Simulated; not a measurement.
This is a band-structure calculation with the program on Al₃InSb₄, ordered on the zincblende lattice (R3m) with 8 atoms a cell; the level of theory is PBE. The geometry is the r2SCAN minimum.

```yaml
crystal:
  lattice:
    - [2.2170209353, 1.2799976338, 14.4828300871]
    - [-2.2170209353, 1.2799976338, 14.4828300871]
    - [0.0, -2.5599952676, 14.4828300871]
  atoms:
    - { symbol: Al, position: [0.9979892289, -0.0020107711, -0.0020107711] }
    - { symbol: Al, position: [0.2499592477, 0.2499592477, 0.2499592477] }
    - { symbol: Al, position: [0.5017855159, 0.5017855159, 0.5017855159] }
    - { symbol: In, position: [0.7504565003, 0.7504565003, 0.7504565003] }
    - { symbol: Sb, position: [0.3115848424, 0.3115848424, 0.3115848424] }
    - { symbol: Sb, position: [0.5634519718, 0.5634519718, 0.5634519718] }
    - { symbol: Sb, position: [0.8155397826, 0.8155397826, 0.8155397826] }
    - { symbol: Sb, position: [0.0592329103, 0.0592329103, 0.0592329103] }
kpoints:
  mp_grid: { grid: [6, 6, 6] }
  band_path:
    path:
      - [[0.0, 0.0, 0.0], [-0.5, -0.5, -0.5], [-0.5, -0.1718740578501, -0.8281259421499]]
      - [[-0.1718740578501, 0.1718740578501, -0.5], [6.566656277163e-16, 6.566656277163e-16, -0.5], [0.0, 0.0, 0.0], [6.090355059286e-16, 0.335937028925, -0.335937028925]]
      - [[-0.335937028925, 7.220395925361e-16, -0.664062971075], [-0.5, 4.165205493911e-16, -0.5], [0.0, 0.0, 0.0]]
    npoints: 10
hamiltonian:
  xc: pbe
scf:
  occupations: { method: fermi_dirac, width: 0.02 }
  n_extra_bands: 6
output:
  forces: true
  stress: true
  eigenvalues: true
```

The output follows, shortened, with numbered blanks.
```
Functional definition: PBE
Crystal: 8 atoms, lattice volume = 246.595 Å³
Basis set: ecut = 420 eV, 4867 PW (Γ), FFT grids on a1−a3, a2−a3, a3
Bands: 47, of which v1, the nominal top of the filled ones, is band 41 counted from 1 (40 counted from 0)
Symmetry: 6 space group operations
Space group: R3m (ITA 160)
k-points: 32 of 216 (time reversal used)
SCF 1 converged in 8 iterations: F = -33149.431720 eV  dr2 = 7.06e-8
SCF converged after 8 iterations
Free energy (F): -33149.431720 eV
[1]
--- Forces (eV/Å), atoms counted from 1 ---
[2]
--- Stress (GPa, compression-positive) ---
[3]
--- Band table (eV; the first three rows and the last of 32) ---
[4]
```

The rows of the band table are 0: (0, 0, 0) = Γ, 1: (0, 0, 1/6), 2: (0, 0, 1/3), 31: (-1/2, -1/2, -1/2) = T.

Problem. Give the withheld lines. They hold the Fermi energy and the band table, the stress, the forces.

Solution.
```
[1]
Fermi energy:    6.894099 eV
[2]
  atom   1  Al      0.00000      0.00000    -0.01936
  atom   2  Al      0.00000      0.00000    -0.01285
  atom   3  Al      0.00000      0.00000    -0.00482
  atom   4  In      0.00000      0.00000      0.03061
  atom   5  Sb      0.00000      0.00000      0.01415
  atom   6  Sb      0.00000      0.00000      0.01050
  atom   7  Sb      0.00000      0.00000      0.04321
  atom   8  Sb      0.00000      0.00000    -0.06145
[3]
        1.270231       0.000000       0.000000
        0.000000       1.270231       0.000000
        0.000000       0.000000       1.275893
  P = ⅓ Tr σ = 1.2721 GPa (12.721 kbar)
[4]
  k-point 0: bands = […, 5.6079, 5.8568, 5.8568, 6.2793, 6.5024, 6.5024, 7.2571, 7.3437, 7.6668, 7.9876, …]
  k-point 1: bands = […, 4.9250, 5.0938, 5.1440, 5.6990, 6.0310, 6.1224, 8.0988, 8.2812, 8.4686, 8.8161, …]
  k-point 2: bands = […, 4.3826, 4.5367, 4.5835, 5.2585, 5.3205, 5.5642, 7.6320, 7.9812, 8.1466, 8.5091, …]
  k-point 31: bands = […, 5.5180, 5.5180, 5.9637, 5.9637, 6.4472, 6.4472, 7.3571, 7.5728, 7.9202, 8.1377, …]
```
The trailing digits, and the zero of the energies, depend on the potentials and thresholds.

PBE gives a direct gap of 0.75 eV at Γ. Edges are sought over the mesh and the listed points. With the atoms held, the mean pressure is +1.27 GPa (compression positive). The largest force is 0.06 eV/Å.

Command: `dft run input.yaml --threads 4 --pin off --max-ram 6451MiB --backend cpu --events-out ev --progress --plain --runs-dir out`.

Problem. It took 7.8 s on 4 threads of Intel(R) Xeon(R) 6975P-C (Granite Rapids), with other jobs on the host, load about 0.1 per core. What peak of host memory did it reach?

Solution. About 0.93 GiB.

The calculation is spin-unpolarised, and the structure need not be a phase that has been made.

Spin-orbit coupling is left out, which matters wherever the heavy atoms make up the band edges.
